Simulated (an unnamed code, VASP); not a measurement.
# Cross-check of ZnAu (Zn-Au-Au-Zn stack, (111) layers) between VASP and the unnamed code, part 2 of 2

Wanted: the spread between two codes on one cell, functional and k mesh. The cell is taken from a series of runs on this material, whose earlier steps may have relaxed, scaled, displaced or heated it; both programs get it as it stands.

VASP 6.6.1 and the unnamed code.

So far: Set-up; VASP: zone-centre phonons, PBEsol.

## 3. The unnamed code: zone-centre phonons, PBEsol

Level of this step: the unnamed code beside VASP: Kohn-Sham DFT, plane waves, PBEsol (unnamed code).

The unnamed code runs on its PAW soft_1 files.

The same cell, functional, mesh and smearing now go to the unnamed code, which takes its cutoff from its data sets.

File input.yaml:

```yaml
crystal:
  lattice:
    - [2.7446890411, 0.0, 0.0]
    - [-1.3723445205, 2.3769704351, 0.0]
    - [0.0, 0.0, 37.9335366104]
  atoms:
    - { symbol: Zn, position: [0.0, 0.0, 0.1415752462] }
    - { symbol: Au, position: [0.3333333333, 0.6666666667, 0.2037196154] }
    - { symbol: Au, position: [0.6666666667, 0.3333333333, 0.2725547216] }
    - { symbol: Zn, position: [0.0, 0.0, 0.3346990908] }
  periodic: [true, true, false]
kpoints:
  mp_grid: { grid: [6, 6, 1] }
hamiltonian:
  xc: pbesol
  pseudopotentials: { kind: paw, paw: { folder: soft_1 }, xc_functional: pbe }
scf:
  occupations: { method: methfessel_paxton, width: 0.2 }
output:
  eigenvalues: true
phonons:
  method: dfpt
  qmesh: [2, 2, 1]
  temperatures: { t_max: 1000, t_step: 50 }
  qpath:
    path:
      - [0.0, 0.0, 0.0]
      - [0.5, 0.0, 0.0]
      - [0.33333333, 0.33333333, 0.0]
      - [0.0, 0.0, 0.0]
    npoints: 10
```

On the command line:

```
$ dft run input.yaml --threads 4 --pin off --max-ram 12288MiB --backend cpu --events-out ev --progress --plain --runs-dir out
```

Numbers of over 12 decimals in the logs are rounded to 6 here.

The log of the run:

```text
Warning: crystal.symmetry: narrowed to the stabiliser of the run's FFT grids — unitary ops 12 → 6. A phonons.method: dfpt run fills in the rows of the dynamical matrix that it does not solve by its symmetry operations, which is exact only for operations that map its FFT grids onto themselves: filled in by any other, the frequencies could depend on the order in which like atoms are typed, or, by more than the grids' own error, on where the crystal sits among the grids' points. Excluded: 6 operations. The run can therefore solve more perturbations, solve them on more k-points, or both, and cost more. [rest of the remark cut]
Engine: dft, aarch64-unknown-linux-gnu
Pseudopotentials: kind: paw
Pseudopotential: Zn, paw, valence charge 12, recommended cutoff 420 eV (normal), soft_1/Zn.paw
Pseudopotential: Au, paw, valence charge 19, recommended cutoff 420 eV (normal), soft_1/Au.paw
Functional definition: PBEsol
  exchange = pbesol_x
  correlation = pbesol_c
Crystal: 4 atoms, lattice volume = 247.480 Å³
Basis set: ecut = 420 eV, 4861 PW (Γ), exchange–correlation on 40×40×512 points (8 copies of the dense FFT grid, shifted against one another)
Bands: 38, of which v1, the nominal top of the filled ones, is band 31 counted from 1 (30 counted from 0)
Symmetry: 12 space group operations
k-points: 7 of 36 (irreducible under 6 space group operations, time reversal used)
Non-local potential: Zn, projectors of the file, l = 0: 2, l = 1: 2, l = 2: 3, l = 3: 1
Non-local potential: Au, projectors of the file, l = 0: 3, l = 1: 2, l = 2: 2, l = 3: 1
PAW form: soft (Blöchl's): semilocal exchange-correlation on the pseudo side does not see the compensation charge
PAW frozen core: Zn, regenerated for the run's functional, and the local potential with it (the file was generated under x = pbe(κ = 0.804, μ = 0.219515), c = pbe(β = 0.066725))
PAW frozen core: Au, regenerated for the run's functional, and the local potential with it (the file was generated under x = pbe(κ = 0.804, μ = 0.219515), c = pbe(β = 0.066725))
PAW one-centre angular grid: Zn, 590 points (default); XC on 64 Gauss nodes
PAW one-centre angular grid: Au, 590 points (default); XC on 64 Gauss nodes
Initial density: superposition of atomic densities (neutral atoms: chi_scale 0, normalization atom)
Initial wavefunctions: pseudopotential atomic-orbital guess
Functional: x = pbesol(κ = 0.804, μ = 0.123457), c = pbesol(β = 0.046)
SCF iter   1: F=—  HF=-32580.074480 eV  |F-HF|=—  |Δ(HF+E_count)|=         —  Δρ=3.65e-2  dr2=4.47e0  ethr=3.10e-3  ⟨swp⟩=18.1  Hψ=2240  notcnv=0
preconditioner: auto → LDOS  [insulator: Δε(μ)=0.193 eV  Ē_g=9.596 eV  σ=0.200 eV  W_gap=0.63  n_scr=26 (ndim 8)  ℏωp=16.0 eV  f_vac=0.707  D(μ)=1.08/eV (n_scr^D=10)  ε∞_Penn≈3.8  β→1.0]
SCF iter   2: F=—  HF=-32580.589986 eV  |F-HF|=—  |Δ(HF+E_count)|=   5.16e-1  S|Δr|=    0.00e0  Δρ=4.69e-2  dr2=4.07e0  ethr=3.10e-3  ⟨swp⟩=3.6  Hψ=743  notcnv=0  defer=16
SCF iter   3: F=—  HF=-32579.094014 eV  |F-HF|=—  |Δ(HF+E_count)|=    1.50e0  S|Δr|=    0.00e0  Δρ=7.54e-3  dr2=1.13e-1  ethr=3.10e-3  ⟨swp⟩=3.4  Hψ=736  notcnv=0  defer=15
SCF iter   4: F=—  HF=-32579.088351 eV  |F-HF|=—  |Δ(HF+E_count)|=   5.66e-3  S|Δr|=    0.00e0  Δρ=5.02e-3  dr2=5.00e-2  ethr=1.83e-4  ⟨swp⟩=3.1  Hψ=693  notcnv=0  defer=15
SCF iter   5: F=—  HF=-32579.077169 eV  |F-HF|=—  |Δ(HF+E_count)|=   1.12e-2  S|Δr|=    0.00e0  Δρ=1.26e-3  dr2=5.41e-3  ethr=8.07e-5  ⟨swp⟩=3.0  Hψ=494  notcnv=0  defer=15
SCF iter   6: F=—  HF=-32579.077070 eV  |F-HF|=—  |Δ(HF+E_count)|=   9.90e-5  S|Δr|=    0.00e0  Δρ=4.05e-4  dr2=7.67e-4  ethr=8.73e-6  ⟨swp⟩=3.4  Hψ=543  notcnv=0  defer=15
SCF iter   7: F=—  HF=-32579.076984 eV  |F-HF|=—  |Δ(HF+E_count)|=   8.56e-5  S|Δr|=    0.00e0  Δρ=1.64e-4  dr2=7.53e-5  ethr=1.24e-6  ⟨swp⟩=3.4  Hψ=611  notcnv=0  defer=15
SCF iter   8: F=—  HF=-32579.076947 eV  |F-HF|=—  |Δ(HF+E_count)|=   3.73e-5  S|Δr|=    0.00e0  Δρ=5.41e-5  dr2=4.20e-6  ethr=1.21e-7  ⟨swp⟩=3.7  Hψ=596  notcnv=0  defer=15
SCF iter   9: F=—  HF=-32579.077102 eV  |F-HF|=—  |Δ(HF+E_count)|=   1.55e-4  S|Δr|=    0.00e0  Δρ=3.03e-5  dr2=1.02e-6  ethr=6.77e-9  ⟨swp⟩=3.1  Hψ=646  notcnv=0  defer=15
SCF iter  10: F=—  HF=-32579.077102 eV  |F-HF|=—  |Δ(HF+E_count)|=   2.15e-7  S|Δr|=    0.00e0  Δρ=1.17e-5  dr2=1.49e-7  ethr=1.65e-9  ⟨swp⟩=3.1  Hψ=541  notcnv=0  defer=15
SCF iter  11: F=—  HF=-32579.077102 eV  |F-HF|=—  |Δ(HF+E_count)|=   4.90e-8  S|Δr|=    0.00e0  Δρ=2.40e-6  dr2=8.19e-9  ethr=2.40e-10  ⟨swp⟩=3.3  Hψ=552  notcnv=0  defer=15
SCF iter  12: F=—  HF=-32579.077102 eV  |F-HF|=—  |Δ(HF+E_count)|=   1.31e-9  S|Δr|=    0.00e0  Δρ=2.34e-7  dr2=1.88e-10  ethr=1.32e-11  ⟨swp⟩=3.7  Hψ=715  notcnv=0  defer=15
SCF iter  13: F=-32579.077102 eV  HF=-32579.077102 eV  |F-HF|=7.28e-11  |Δ(HF+E_count)|=  7.64e-10  S|Δr|=    0.00e0  Δρ=5.03e-8  dr2=4.29e-12  ethr=1.00e-12  ⟨swp⟩=23.1  Hψ=2786  notcnv=0
SCF 1 converged in 13 iterations: F = -32579.077102 eV  dr2 = 4.29e-12
  greatest PAW one-centre occupation: 1.000 electrons in one spin orbital (limit 2), on the Au atom at site 2 (counted from 0), in its partial waves of l = 0
phonons: the bands overlap, so this run is a metal and interpolates without the dipole-dipole term. If the crystal is really an insulator or semiconductor, its LO-TO splitting is missing
NSCF: frozen V_eff on 7 k-points
WARN: eigensolver did not converge (k=2): 1 band(s) unlocked after 2 eigensolves, warm-restarted (20 sweeps on the last) at ethr=3.17e-12 eV (storage-precision floor; scheduled 1.00e-12 eV) (lowest unlocked band 37, counted from 0; max residual 1.03e-4 eV among the unlocked bands, 1.03e-4 eV over every band; other slots of this pass that fall short are told together in one closing line; warning suppressed until the next SCF loop or pass starts)
WARN: eigensolver did not converge in 4 slots of this pass, the one above among them; of largest residual over every band (k=5): 1 band(s) unlocked (lowest unlocked band 37, counted from 0; max residual 3.40e-4 eV among the unlocked bands, 3.40e-4 eV over every band); of lowest unlocked band (k=2): band 37
NSCF: frozen V_eff on 13 k-points
DFPT response loops at q = (0, 0, 0) (fractional): preconditioner auto → none (partly filled bands, converged f_vac=0.707); β = 0.50; Broyden in place of MSR1
NSCF: frozen V_eff on 26 k-points
DFPT response loops at q = (0, -0.5, 0) (fractional): mixed as the last ones told, above
SCF converged after 13 iterations
Stability not checked: this state was not tested for a lower state beside it, because cold or Methfessel-Paxton smearing, or corrected tetrahedra, fill the levels in a way that the test cannot read (fill_not_monotonic; see scf.lower_state_search)
Free energy (F): -32579.077102 eV
Harris-Foulkes:  -32579.077102 eV  (|F-HF|=7.28e-11)
Internal energy: -32579.075716 eV  (E = F + TS)
E sigma→0 (E₀):  -32579.076756 eV
Entropy (-TS):   -0.001386 eV (-0.346 meV/atom)
Fermi energy:    -4.747910 eV
--- Per-component energies (eV) ---
  E_band       = -1649.286901
  E_kinetic    = 1450.084257
  E_local      = -357218.171115  (includes V_loc(G=0)·N_el)
  E_nonlocal   = 1839.721656
  E_hartree    = 177266.586947
  E_xc         = -583.652958
  E_vxc        = -624.696322  (∫ρ·V_xc dr)
  E_paw        = -22896.934732  (= ΣΔE_a)
  E_vpaw       = -1629.401450  (= ΣTr[D̂ρ^β])
  E_aug_tail   = 0.002586  (compensation charges beyond the density's cutoff)
  E_ewald      = 167561.073876
  E_core_change = 2.213766  (= ΣΔE_core)
  E_smearing   = -0.001386  (= −TS)
  E_closure    = 0.000000  (closes the sum)
  Σ components = -32579.077102   (vs F -32579.077102, Δ=0.00e0)
--- Band table (eV; the first three rows and the last of 7) ---
  k-point 0: bands = [... 27 lower, -7.6759, -7.6759, -7.3410, -7.2781, -7.2781, -5.9305, -1.6272 (-1.6272°), -0.4766 (-0.4817°), ... 3 higher]
  k-point 1: bands = [... 27 lower, -8.3223, -7.8904, -7.6895, -7.3446, -6.5549, -4.2142, -1.1275 (-1.1275°), 0.2975 (0.2916°), ... 3 higher]
  k-point 2: bands = [... 27 lower, -7.5928, -7.2443, -7.1967, -6.6598, -4.8967, -1.5109, 0.4461, 0.7205, ... 3 higher]
  k-point 6: bands = [... 27 lower, -7.8522, -2.7822, -2.7822, -2.2574, -2.2289, -2.2289, -1.8932, -0.1624, ... 3 higher]
  ° read free of the cell's end (the report's vacuum.weakly_bound_levels)
  °? not known for the slab's own: over its row's bound_up_to_ev there, or no deeper under its free states than its continued_xc_part_ev in size
--- Phonons (Γ-DFPT): 8 representative perturbations + reference (Σ response iterations 39) ---
  ASR residual: 3.323e-5 → 0.000e0 eV/Å²; symmetrization residual: 2.432e-5 eV/Å²
  The last average, over the group as it would stand without the narrowing to the FFT grids, took up to 1.382e-5 eV/Å² of the zone centre's force constants
  ASR residual per site (eV/Å²): 2.50e-5 2.15e-5 1.93e-5 3.32e-5
  Γ frequencies (cm⁻¹): -5.42 -5.42 0.00 0.00 0.00 25.30 25.30 30.01 30.01 65.73 115.00 120.97
--- Phonons (arbitrary-q DFPT): 2 irreducible q on the 2×2×1 mesh ---
  q = [0.0000, 0.0000, 0.0000] (star 1, of the zone-centre solve; hermiticity 1.03e-5, symmetrization 4.80e-11, taken by the last average 2.92e-6): -5.42 -5.42 -0.00 -0.00 0.00 25.30 25.30 30.01 30.01 65.73 115.00 120.97
  q = [0.0000, -0.5000, 0.0000] (star 3, 12 solved perturbations on 13 of 36 k-point pairs; hermiticity 2.94e-6, symmetrization 1.25e-6, taken by the last average 4.00e-7): 33.13 50.27 85.28 88.47 94.68 95.08 96.69 97.75 144.68 153.79 190.09 193.63
  sum rule: each row above includes the acoustic sum rule's correction from the zone centre's row sums; it moved no ω² by more than (0.37 cm⁻¹)²
  mesh force constants: q→R imaginary residual 6.75e-18; ASR residual 3.323e-5 → 0.000e0 eV/Å²; symmetrization residual 1.599e-14 eV/Å²
  interpolated dispersion: 31 rows × 12 modes
  density of states and harmonic sums: on the 26×26×1 q-mesh, interpolated from the force constants of a 2×2×1 supercell (no non-analytic term)
  largest difference from the sums on the solved wave vectors: F 1.81e-1 eV, S 2.69e-4 and C_V 8.80e-5 eV/K
  zero-point energy: 0.072851 eV/cell   skipped modes (ω ≤ 0): 22, of them read as no rigid motion or as one in doubt: 19 (2.249e-1 modes/cell left out, lowest -17.11 cm⁻¹)   left out of the sums: 1.91e-2 of the cell's modes: C_V's classical limit lies that fraction below 3 k_B per atom; for a crystal, a wire or a layer, F and S can be off by more, and a phonons.interpolated_qmesh denser along its periods is the remedy for the sampling
```

The job ended after 94 s (4 threads of Arm Neoverse V2, shared host; peak memory 1.1 GiB).

## 4. Differences

Known differences besides the potentials themselves: the unnamed code cuts the interaction across the vacuum, VASP repeats the sheet without a dipole correction; VASP's run holds the zone centre alone; the data sets hold 62 valence electrons in the unnamed code (on its PAW soft_1 files) and 46 in VASP; the cutoff is 420 eV in the unnamed code and 500 eV in VASP; the unnamed code makes its cores anew for this functional, VASP keeps those of its PBE data sets. Total energies have different zeros and are not compared.

Both answers:

```
                                                   quantity  unnamed  VASP  difference
optical mode 1 to 2 (imaginary, printed as negative) (cm⁻¹)    -5.4   -5.6        +0.1
                                 optical mode 3 to 4 (cm⁻¹)    25.3   20.4        +4.9
                                 optical mode 5 to 6 (cm⁻¹)    30.0   28.3        +1.7
                                      optical mode 7 (cm⁻¹)    65.7   63.5     +3.55 %
                                      optical mode 8 (cm⁻¹)   115.0  115.0     -0.01 %
                                      optical mode 9 (cm⁻¹)   121.0  120.8     +0.12 %
```

Modes are paired by rising frequency, not by their patterns, so a pair may set unlike modes beside each other; they are those without the splitting of longitudinal modes. Where the cell holds vacuum, a pressure given here is an average over it and none of the material.

## 5. Summary of results

- r.m.s. difference of the optical zone-centre modes, each program's sorted by frequency (zone-centre phonons, PBEsol): 2.6 cm⁻¹
- difference in optical mode 7 (zone-centre phonons, PBEsol): +3.6 %

What this shows: The r.m.s. difference of the optical zone-centre modes, each program's sorted by frequency is 2.6 cm⁻¹ (zone-centre phonons, PBEsol). The data sets hold unlike numbers of valence electrons (62 in the unnamed code and 46 in VASP), so part of the differences may come from the potentials. Among the rows given in per cent, the largest difference of the zone-centre phonons, PBEsol pair is in optical mode 7, +3.6 %. Such differences can come from data sets, numerical settings and the points named under the comparisons, not from the functional's error against experiment.

[Lines on the potential files, build, host, timing and source positions are cut from VASP's logs without a mark.]

[Logs are printed without paths, hosts, clocks, repeated set-up lines and the standing remarks that a program may print on its own settings, such as how far it seeks lower states.]

[Hosts, paths, dates, database ids (printed as entryN), source tags and the programs' standing remarks are cut or masked in the printed files.]

[VASP runs that did not converge can be left out without a line of their own.]
